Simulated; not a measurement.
Structure: a 10-atom cell of BaSrTi₂O₆ built on the cubic perovskite structure (relaxed group P4/mmm), at its r2SCAN minimum. The symmetry is P4/mmm (No. 123, tetragonal); a = 3.951 Å, c = 7.899 Å in the conventional setting, 12.33 Å³ an atom. Sr has 12 O at 2.75–2.79 Å; Ti has 6 O at 1.93–2.01 Å; O has 2 Ti at 1.98 Å and 2 Sr at 2.75 Å and 2 Ba at 2.84 Å; O has 2 Ti at 1.93 Å and 4 Sr at 2.79 Å; Ba has 12 O at 2.79–2.84 Å; O has 2 Ti at 2.01 Å and 4 Ba at 2.79 Å.

```xyz
10
Lattice="3.9513 0.0000 0.0000 0.0000 3.9513 0.0000 0.0000 0.0000 7.8993" Properties=species:S:1:pos:R:3 pbc="T T T"
Sr    0.0000    0.0000    0.0000
Ti    1.9757    1.9757    1.9350
O     0.0000    1.9757    1.9092
O     1.9757    0.0000    1.9092
O     1.9757    1.9757    0.0000
Ba    0.0000    0.0000    3.9496
Ti    1.9757    1.9757    5.9643
O     0.0000    1.9757    5.9901
O     1.9757    0.0000    5.9901
O     1.9757    1.9757    3.9496
```

4 runs of the program on this cell differ in the functional (and in the settings that go with it). Levels are in eV from each run's valence top; v1 is the last filled band, c1 the first empty one.

Run A, mean stress +3.6 GPa (compression positive):
```tsv
point	v4	v3	v2	v1	c1	c2
Γ	-0.70	-0.24	-0.23	-0.23	1.85	1.85
X	-1.15	-0.70	-0.70	-0.07	1.99	3.67
M	-0.07	-0.01	-0.01	0.00	3.68	3.68
```

Run B, mean stress -2.0 GPa (compression positive):
```tsv
point	v4	v3	v2	v1	c1	c2
Γ	-0.76	-0.25	-0.23	-0.23	3.26	3.26
X	-1.23	-0.76	-0.76	-0.07	3.42	5.27
M	-0.07	-0.01	-0.01	0.00	5.29	5.29
```

Run C, mean stress -2.1 GPa (compression positive):
```tsv
point	v4	v3	v2	v1	c1	c2
Γ	-0.76	-0.23	-0.22	-0.22	4.00	4.00
X	-1.24	-0.75	-0.75	-0.08	4.17	6.05
M	-0.08	-0.01	-0.01	0.00	6.07	6.07
```

Run D, mean stress 0.0 GPa (compression positive):
```tsv
point	v4	v3	v2	v1	c1	c2
Γ	-0.73	-0.26	-0.24	-0.24	2.21	2.21
X	-1.17	-0.73	-0.73	-0.07	2.35	4.00
M	-0.07	0.00	0.00	0.00	4.02	4.02
```

Q: Match the runs to PBE, r2SCAN, HSE06, PBE0.

A: A is PBE, B is HSE06, C is PBE0, D is r2SCAN. In order of the gap: PBE 1.85, r2SCAN 2.21, HSE06 3.26, PBE0 4.00 eV. The stress vanishes for r2SCAN, which relaxed the cell.

Simulation only: spin-unpolarised, and no claim that this is the phase found in nature.

Spin-orbit coupling is left out.

The program warns that its thresholds are loose for a hybrid's stress.

The meshes of the hybrids are coarse, so their gaps aren't converged to the digits shown.

Wall-clock times with 10 atoms in the input: PBE band structure, 9 s on 2 threads; r2SCAN single point, 12 s on 2 threads; PBE relaxation, 31 s on 2 threads; HSE06 single point, 35 s on one NVIDIA H100 GPU, with 2 threads; r2SCAN relaxation, 43 s on 2 threads; PBE0 single point, 44 s on one NVIDIA H100 GPU, with 2 threads. They ran on 2 threads of AMD EPYC 7R13 (Zen 3), plus one NVIDIA H100 GPU for 2 of the runs. Each time covers all that its run computed. The hosts were shared with other jobs. The program was a development build.
